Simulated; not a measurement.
All numbers below come from DFT PBE+D3(BJ), scalar-relativistic, plane waves, PAW. All cells share a 420 eV cutoff and Γ-centred k meshes spaced at most about 0.3 Å⁻¹ (2π included). No spin polarisation in the final relaxations.

All energies are static (0 K, no zero-point motion).

Compare these two cells of SiO2, each relaxed at this level.

A.

```yaml
crystal:
  lattice:
    - [3.13002, 0.00000, 0.00000]
    - [-1.56501, 2.71067, 0.00000]
    - [0.00000, 0.00000, 3.28338]
  atoms:
    - { symbol: Si, position: [0.33333, 0.66667, 0.00000] }
    - { symbol: O, position: [0.00000, 0.00000, 0.00000] }
    - { symbol: O, position: [0.33333, 0.66667, 0.50000] }
```

B.

```yaml
crystal:
  lattice:
    - [2.68655, 0.00000, 0.00000]
    - [-1.34327, 2.32662, 0.00000]
    - [0.00000, 0.00000, 4.60303]
  atoms:
    - { symbol: Si, position: [0.00000, 0.00000, 0.50000] }
    - { symbol: O, position: [0.33333, 0.66667, 0.69894] }
    - { symbol: O, position: [0.66667, 0.33333, 0.30106] }
```

Task: Which would you expect to be lower, and how large is the difference?

Result: B is lower, by 0.31 eV/atom. A has space group P-6m2 (No. 187), 9.3 Å³/atom and a gap of 1.77 eV on its mesh; B has the cadmium iodide type, space group P-3m1 (No. 164), 9.6 Å³/atom and a gap of 6.15 eV. Counting O atoms around Si (those within 1.25 times the shortest such distance or 1.15 times the sum of covalent radii; a plus sign parts nearer from farther groups), A has Si 2+3 and B has Si 6. In A, Si has 2 O at 1.64 Å and 3 O at 1.81 Å; O on its first site is surrounded by 3 Si at 1.81 Å; O on its second site has 2 Si at 1.64 Å. In B, Si has 6 O at 1.80 Å; O has 3 Si at 1.80 Å. Both come from invented guesses. The part of the Crystallography Open Database at hand lists SiO2 in space groups No. 1, 3, 5, 6, 7 and others; no cell shown has one of them.

Kohn–Sham gaps at this level usually fall short of measured ones. Cells relaxed within their symmetry can be saddle points.

Run times: of two of the runs behind this (PBE+D3(BJ) cell relaxation; inputs of 3 atoms), the shorter took 8.1 s of wall time and the longer 8.4 s, on one thread of Intel Xeon Platinum 8488C (Sapphire Rapids). Launch command: `dft run input.yaml --threads 1 --pin off --max-ram 2560MiB --backend cpu --events-out ev --progress --plain --runs-dir out`. The hosts were shared with other jobs. The program was a development build.
